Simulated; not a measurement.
All numbers below come from an electronic-structure code, DFT PBE, scalar-relativistic, plane waves, PAW. Cutoff 420 eV, Γ-centred meshes of about 0.25 Å⁻¹ or finer for metals and 0.3 Å⁻¹ for insulators (2π included), Gaussian smearing. No spin polarisation.

Relaxed structures of Cd₃SO₂, with energies over the first row. Coordination counts O or S atoms around Cd (for each partner element, those within 1.25 times its shortest distance or 1.15 times the sum of covalent radii, where it is the nearest in units of that sum or under 1.3; a plus sign parts groups by distance over the sum of covalent radii; a slash parts the counts of unlike sites).

| # | form | sites | V (Å³/atom) | coordination | ΔE (meV/atom) |
| --- | --- | --- | --- | --- | --- |
| 1 | Imm2 | Cd 4d, 2b; S 2a; O 4d | 19.4 | Cd 4 | 0 |
| 2 | P3m1 | Cd 1c, 1a, 1b; S 1a; O 1c, 1b | 19.6 | Cd 4 | 44 |
| 3 | Pm | Cd 1b, 1a, 1a; S 1b; O 1b, 1a | 17.8 | Cd 4/5 | 69 |
| 4 | Immm | Cd 4j, 2d; S 2a; O 4i | 15.9 | Cd 2+4/6 | 81 |
| 5 | P-3m1 | Cd 1b, 2d; S 1a; O 2d | 15.8 | Cd 6 | 85 |

A further structure, relaxed alike:

```xyz
12
Lattice="5.7703 -3.3001 0.0000 5.7703 3.3001 0.0000 0.0000 0.0000 6.1158" Properties=species:S:1:pos:R:3 pbc="T T T"
Cd    7.9076   -0.9708    5.2625
Cd    3.6330   -0.9708    5.2625
Cd    3.6330    0.9708    2.2045
Cd    7.9076    0.9708    2.2045
Cd    5.7703   -1.9666    2.5618
Cd    5.7703    1.9666    5.6198
S     5.7703   -2.1044    6.0982
S     5.7703    2.1044    3.0403
O     7.7576   -1.0886    3.0367
O     3.7829   -1.0886    3.0367
O     3.7829    1.0886    6.0946
O     7.7576    1.0886    6.0946
```

Question: Place it among the others.

Answer: It is the lowest, 22 meV/atom below row 1, with space group Cmc2_1 (No. 36) and 19.4 Å³/atom. Counting O or S atoms around Cd, this cell and row 1 both have Cd 4. Cd on a site of symmetry 1 has 3 O at 2.22–2.23 Å and 1 S at 2.56 Å; Cd on a site of symmetry m has 2 O at 2.22 Å and 2 S at 2.57–2.58 Å; around S lie 4 Cd at 2.56–2.58 Å; O has 4 Cd at 2.22–2.23 Å.

The k mesh leaves some 4 meV/atom of noise in the energy of each metallic cell. Trial moments fell under 0.15 μB along the way in Imm2, P3m1, Pm, Immm and P-3m1; another start might hold them. With atoms moved at random, row 2 and the further cell came back. Row 1, row 3, row 4 and row 5 had no clear such test and can be saddle points. Some structure types and database cells were kept out of the candidates from the start, so a known form may be missing.

Wall time of the runs, where recorded: PBE single point (10 runs, 6 atoms), 11 to 61 s each; PBE cell relaxation (6 runs, 6 to 12 atoms), 54 s to 7.3 min each. They ran on one thread of Intel Xeon Platinum 8375C (Ice Lake). Launch command: `dft run input.yaml --threads 1 --pin off --max-ram 2560MiB --backend cpu --events-out ev --progress --plain --runs-dir out`. Each time covers all that its run computed. The hosts were shared, and the program was a development build.
